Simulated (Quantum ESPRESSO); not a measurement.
# NbW: single point with PBE

Crystal: NbW.

```
CELL_PARAMETERS angstrom
0.00000 2.67328 2.67328
2.67328 0.00000 2.67328
2.67328 2.67328 0.00000
ATOMIC_POSITIONS crystal
Nb 0.00000 0.00000 0.00000
W 0.50000 0.50000 0.50000
```

The cell was built by a generator and needn't be a form met in nature.

- Program: Quantum ESPRESSO 7.5
- Task: single point
- Functional: PBE
- Potentials or basis: SSSP 1.3 efficiency PBE
- Cutoff: 748 eV
- Density cutoff: 5987 eV
- k mesh: 9 × 9 × 9
- Occupations: fermi-dirac, width 0.05 eV
- Spin: no spin polarisation
- Mixing beta: 0.5
- Most SCF iterations: 120
- SCF threshold: 4e-10 Ry

```
Pressure               : 1.2 GPa
Band gap on the k mesh : none (metal or under the smearing width)
```

Levels at points of the mesh, in eV from the Fermi level:
```
           k point  band 12  band 13  band 14  band 15  band 16  band 17
(0.00, 0.00, 0.00)    -3.09    -3.09    -3.09     5.02     5.02     5.02
```

Run time: 44 s on 1 thread of Arm Neoverse V1 (shared host), peak memory 0.32 GiB.

Spin-orbit coupling is left out, which matters for the levels of W.
